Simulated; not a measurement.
Theory: DFT PBE, scalar-relativistic, plane waves, PAW. All cells share a 420 eV cutoff and Γ-centred k meshes spaced at most about 0.3 Å⁻¹ (about 0.25 or finer for metals, 2π included). No spin polarisation.

Temperature and zero-point effects are left out.

Two relaxed structures of Ti2Al5Ni3:

A.

```
Ti Al Ni
1.0
     2.86535    0.00000    0.00000
     0.00000    2.86535    0.00000
     0.00000    0.00000   16.72566
Ti Al Ni
2 5 3
Direct
  0.00000 0.00000 0.79385
  0.00000 0.00000 0.20615
  0.50000 0.50000 0.91229
  0.50000 0.50000 0.08771
  0.50000 0.50000 0.32477
  0.50000 0.50000 0.50000
  0.50000 0.50000 0.67523
  0.00000 0.00000 0.00000
  0.00000 0.00000 0.41279
  0.00000 0.00000 0.58721
```

B.

```
Ti Al Ni
1.0
     2.85813    0.00000    0.00000
     0.00000    2.85813    0.00000
     0.00000    0.00000   16.84775
Ti Al Ni
2 5 3
Direct
  0.50000 0.50000 0.38068
  0.50000 0.50000 0.61932
  0.00000 0.00000 0.91261
  0.00000 0.00000 0.08739
  0.00000 0.00000 0.26220
  0.00000 0.00000 0.50000
  0.00000 0.00000 0.73780
  0.50000 0.50000 0.00000
  0.50000 0.50000 0.17437
  0.50000 0.50000 0.82563
```

Question: Which would you expect to be lower, and how large is the difference?

Answer: A is lower, by 8 meV/atom. A has space group P4/mmm (No. 123), 13.7 Å³/atom and no gap on its mesh; B has space group P4/mmm (No. 123), 13.8 Å³/atom and no gap. Counting all near atoms (those within 1.25 times the shortest distance at each site; a plus sign parts nearer from farther groups; a slash parts the counts of unlike sites), A has Ti 12+2, Al 4+9/8+6, Ni 8+4/8+5 and B has Ti 12+1, Al 12/4+9/8+6, Ni 8+5/8+6. Both come from invented guesses. Shaken at random and relaxed again, B came back.

For metals, differences of a few meV/atom aren't resolved. Cells without such a test can be saddle points.
